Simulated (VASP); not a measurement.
Crystal: SiS2.

```xyz
3
Lattice="3.2811 0.0000 0.0000 -1.6406 2.8415 0.0000 0.0000 0.0000 5.8925" Properties=species:S:1:pos:R:3 pbc="T T T"
Si    0.0000    0.0000    0.0000
S     0.0000    1.8944    1.3134
S     1.6406    0.9472    4.5792
```

The cell was built by a generator and needn't be a form met in nature.

Base run:

| Item | Value |
| --- | --- |
| Program | VASP 6.6.1 |
| Functional | PBE |
| Potentials or basis | VASP PAW PBE potentials, release 64 (Si, S) |
| Cutoff | 520 eV |
| k mesh | 9 × 9 × 4 |
| Occupations | gaussian, width 0.01 eV |
| Spin | no spin polarisation |

Its results: band gap on the k mesh 1.44 eV, indirect (least direct gap 2.02 eV); pressure 2.3 GPa; largest force 0.125 eV/Å.

Question: The run is repeated on the same cell with these changes: functional from PBE to HSE06; k mesh from 9 × 9 × 4 to 6 × 6 × 4. What comes out?

Answer: Band gap on the k mesh 2.24 eV, indirect (least direct gap 2.85 eV); pressure -1.0 GPa; largest force 0.342 eV/Å.

Several settings changed at once, so the effect can't be laid on one alone.

Caveats: this functional lacks dispersion, which binds the layers, so the pressure and a relaxed spacing across them are unreliable; an odd mesh through Γ misses points on the zone boundary, where band edges often lie (some runs); the PAW data sets were made with another functional, which shifts forces and pressure a little (some runs).

Wall time of the runs with 3 atoms in the input: PBE single point, 36 s; HSE06 single point, 49 min. They ran on one MPI rank of Intel Xeon Platinum 8488C (Sapphire Rapids). Launch command: `mpirun -np 1 vasp_std > vasp.out`. Each time covers all that its run computed. The hosts were shared with other jobs.
